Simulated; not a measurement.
BeS built on the h-MgO prototype (it has left that coordination) at its r2SCAN geometry, run at 3 levels of theory. Note: simulated data, non-magnetic, for a generated structure that need not be the stable one.

The LDA input:
```yaml
crystal:
  lattice:
    - [3.4621570814, 0.0, 0.0]
    - [-1.7310785407, 2.9983159844, 0.0]
    - [0.0, 0.0, 6.9924280704]
  atoms:
    - { symbol: Be, position: [0.3333333333, 0.6666666667, 0.25] }
    - { symbol: Be, position: [0.6666666667, 0.3333333333, 0.75] }
    - { symbol: S, position: [0.6666666667, 0.3333333333, 0.25] }
    - { symbol: S, position: [0.3333333333, 0.6666666667, 0.75] }
kpoints:
  mp_grid: { grid: [12, 12, 4] }
  band_path:
    path:
      - [0.0, 0.0, 0.0]
      - [0.5, 0.0, 0.0]
      - [0.3333333333, 0.3333333333, 0.0]
      - [0.0, 0.0, 0.5]
      - [0.5, 0.0, 0.5]
      - [0.3333333333, 0.3333333333, 0.5]
      - [0.223958, 0.223958, 0.0]
      - [0.0, -0.5, 0.320313]
      - [0.0, -0.5, 0.25]
    npoints: 1
hamiltonian:
  xc: lda
scf:
  occupations: { method: fixed }
  n_extra_bands: 5
output:
  forces: true
  stress: true
  eigenvalues: true
  write_density: true
  write_potential: true
  elf: true
  volumetric_format: npy
```

Main results, then, where recorded, the levels near the gap in eV from the Fermi energy (columns number the bands from 0), one row a point of the path (Γ, M, K, A, L, H, K–Γ (0.33), L–M (0.36), L–M (0.50)):
```
Crystal: 4 atoms, lattice volume = 72.586 Å³
Symmetry: 24 space group operations
Space group: P63/mmc (ITA 194)
```
```
Basis set: ecut = 420 eV, 1397 PW (Γ)
k-points: 57 of 576
SCF converged after 6 iterations
Free energy (F): -1918.928067 eV
Fermi energy:    2.416652 eV
--- Stress (GPa, compression-positive) ---
       -3.409324       0.000000       0.000000
        0.000000      -3.409324       0.000000
        0.000000       0.000000      -1.762137
  P = ⅓ Tr σ = -2.8603 GPa (-28.603 kbar)
```
```tsv
band_5	band_6	band_7	band_8	band_9	band_10
-0.683	-0.674	-0.674	4.536	6.043	6.048
-2.033	-1.339	-0.178	3.929	4.776	5.297
-3.852	-0.532	-0.532	4.843	4.843	6.122
-0.772	-0.772	-0.772	6.030	6.030	6.222
-2.177	-0.564	-0.564	3.886	3.886	5.137
-3.940	-0.214	-0.214	4.001	4.001	7.412
-2.691	-1.833	0.014	4.762	5.813	6.955
-2.101	-0.956	-0.276	3.651	4.510	4.941
-2.076	-1.095	-0.220	3.682	4.798	4.881
```

With LDA the valence top lies at K–Γ (0.33 of the way from K) and the conduction bottom at L–M (0.36 of the way from L), 3.64 eV higher; the smallest vertical gap, at L–M (0.50 of the way from L), is 3.90 eV.

PBE0. Against the first input these blocks differ (the band path and keys that only write files left aside):
```yaml
kpoints:
  mp_grid: { grid: [6, 6, 4] }
hamiltonian:
  xc: pbe0
```

```
Basis set: ecut = 420 eV, 1397 PW (Γ)
k-points: 21 of 144
hybrid outer 1: dexx = +6.283e-3 eV, tail = 5.30e-6 eV
hybrid outer 2: dexx = +1.555e-7 eV, tail = 1.00e-8 eV, Δε = 8.74e-4 eV
hybrid SCF converged: 2 outer / 9 inner (+2 warm-up)
Free energy (F): -1995.176521 eV
Fermi energy:    1.458369 eV
--- Stress (GPa, compression-positive) ---
       -0.741360       0.000000       0.000000
        0.000000      -0.741360       0.000000
        0.000000       0.000000       0.251344
  P = ⅓ Tr σ = -0.4105 GPa (-4.105 kbar)
```
```tsv
band_5	band_6	band_7	band_8	band_9	band_10
-0.674	-0.637	-0.637	6.680	8.263	8.271
-2.117	-1.337	-0.112	6.024	6.860	7.442
-4.071	-0.480	-0.480	7.034	7.034	8.215
-0.744	-0.744	-0.744	8.289	8.289	8.459
-2.273	-0.533	-0.533	5.970	5.970	7.255
-4.302	-0.175	-0.175	6.135	6.135	9.580
-2.828	-1.858	0.067	6.978	8.003	9.204
-2.191	-0.936	-0.235	5.733	6.627	7.040
-2.164	-1.080	-0.173	5.767	6.938	6.972
```

With PBE0 the valence top lies at K–Γ (0.33 of the way from K) and the conduction bottom at L–M (0.36 of the way from L), 5.67 eV higher; the smallest vertical gap, at L–M (0.50 of the way from L), is 5.94 eV. With the atoms held, the mean pressure is -0.4 GPa (compression positive). The stress of a hybrid is loosely converged here.

**Question.** In the first input these blocks are replaced (the band path and keys that only write files left aside):
```yaml
kpoints:
  mp_grid: { grid: [6, 6, 4] }
hamiltonian:
  xc: r2scan0
```
What comes out?

**Answer.**
```
Basis set: ecut = 500 eV, 1837 PW (Γ)
k-points: 21 of 144
hybrid outer 1: dexx = +2.170e-3 eV, tail = 2.26e-6 eV
hybrid outer 2: dexx = +7.047e-8 eV, tail = 3.25e-9 eV, Δε = 5.64e-4 eV
hybrid SCF converged: 2 outer / 9 inner (+3 warm-up)
Free energy (F): -2002.049831 eV
Fermi energy:    1.307944 eV
--- Stress (GPa, compression-positive) ---
       -0.772892       0.000000       0.000000
        0.000000      -0.772892       0.000000
        0.000000       0.000000      -0.073997
  P = ⅓ Tr σ = -0.5399 GPa (-5.399 kbar)
```
```tsv
band_5	band_6	band_7	band_8	band_9	band_10
-0.666	-0.623	-0.623	7.039	8.612	8.612
-2.129	-1.340	-0.114	6.331	7.178	7.804
-4.121	-0.479	-0.479	7.428	7.428	8.399
-0.733	-0.733	-0.733	8.741	8.741	8.806
-2.289	-0.535	-0.535	6.283	6.283	7.596
-4.359	-0.179	-0.179	6.504	6.504	9.801
-2.852	-1.867	0.069	7.370	8.339	9.546
-2.205	-0.938	-0.238	6.039	6.960	7.369
-2.177	-1.082	-0.176	6.073	7.273	7.308
```
The r2SCAN0 gap is indirect, 5.97 eV (K–Γ (0.33 of the way from K) to L–M (0.36 of the way from L)), below the direct gap of 6.25 eV at L–M (0.50 of the way from L). With the atoms held, the mean pressure is -0.5 GPa (compression positive). The stress of a hybrid is loosely converged here.

Small level splittings and stresses of the hybrids carry the error of their coarser meshes.

Totals of different functionals can't be compared.

The meshes of the hybrids are coarse, so their gaps aren't converged to the digits shown.

Wall time of the runs with 4 atoms in the input: LDA single point, 5.1 s; PBE band structure, 7.7 s; r2SCAN relaxation, 49 s; PBE relaxation, 1.8 min; PBE0 single point, 3.6 min; r2SCAN0 single point, 3.9 min. They ran on 2 threads of AMD EPYC (Zen 3). Launch command: `dft run input.yaml --threads 2 --pin off --max-ram 2211MiB --backend cpu --events-out ev --progress --plain --runs-dir out`. This isn't a like-for-like benchmark. The hosts were shared with other jobs. The program was a development build.
